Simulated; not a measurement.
This Lu3AlAs4 structure is the end of a relaxation. The cell was found from a structure generator's guess, not taken from experiment.

These are results of an electronic-structure code, DFT PBE, scalar-relativistic, plane waves, PAW, not measurements. Cutoff 420 eV, Γ-centred mesh, Gaussian smearing, no spin polarisation.

```yaml
crystal:
  lattice:
    - [-3.49221, 3.49221, 3.49221]
    - [3.49221, -3.49221, 3.49221]
    - [3.49221, 3.49221, -3.49221]
  atoms:
    - { symbol: Lu, position: [0.50000, 0.00000, 0.50000] }
    - { symbol: Lu, position: [0.00000, 0.50000, 0.50000] }
    - { symbol: Lu, position: [0.50000, 0.50000, 0.00000] }
    - { symbol: Al, position: [0.00000, 0.00000, 0.00000] }
    - { symbol: As, position: [0.41524, 0.41524, 0.41524] }
    - { symbol: As, position: [0.00000, 0.00000, 0.58476] }
    - { symbol: As, position: [0.58476, 0.00000, 0.00000] }
    - { symbol: As, position: [0.00000, 0.58476, 0.00000] }
```

The zero of energy is the elements' standard structures at the same level; no fitted shifts are applied.

Question: What space group does it have?

Answer: I-43m (No. 217), with Lu and Al ordered on caesium chloride sites. Conventional cell: a = 6.984 Å. Lu is surrounded by 4 As at 2.89 Å, 4 As at 3.23 Å, 2 Al at 3.49 Å and 4 Lu at 3.49 Å; around Al lie 4 As at 2.51 Å and 6 Lu at 3.49 Å; around As lie 1 Al at 2.51 Å, 3 Lu at 2.89 Å and 3 Lu at 3.23 Å.

Question: What is its formation energy per atom?

Answer: −0.91 eV/atom.

Question: Is it a metal?

Answer: There is no gap on the 6×6×6 mesh, but valence and conduction bands overlap by only 0.19 eV, so at this level it is a semimetal.

The last run used a 6×6×6 mesh for its 8-atom cell and Gaussian smearing of 0.10 eV. The zero gap may come from the functional, which often closes small gaps, or the cell may be a true semimetal. The reference form of As is held partly by dispersion forces, which this level lacks. Symmetry constrained the relaxation, so the result can be a saddle point. Another cell of the same search, in Pmm2, lies 146 meV/atom lower, so this cell isn't the stable form at this level.

Cost: 3 of the runs behind this (PBE cell relaxation; inputs of 8 atoms) took 2.1 to 3.8 min of wall time each, on 1 to 4 threads of Arm Neoverse V1. Launch command of the longest: `dft run input.yaml --threads 4 --pin off --max-ram 10240MiB --backend cpu --events-out ev --progress --plain --runs-dir out`. The hosts were shared, and the program was a development build.
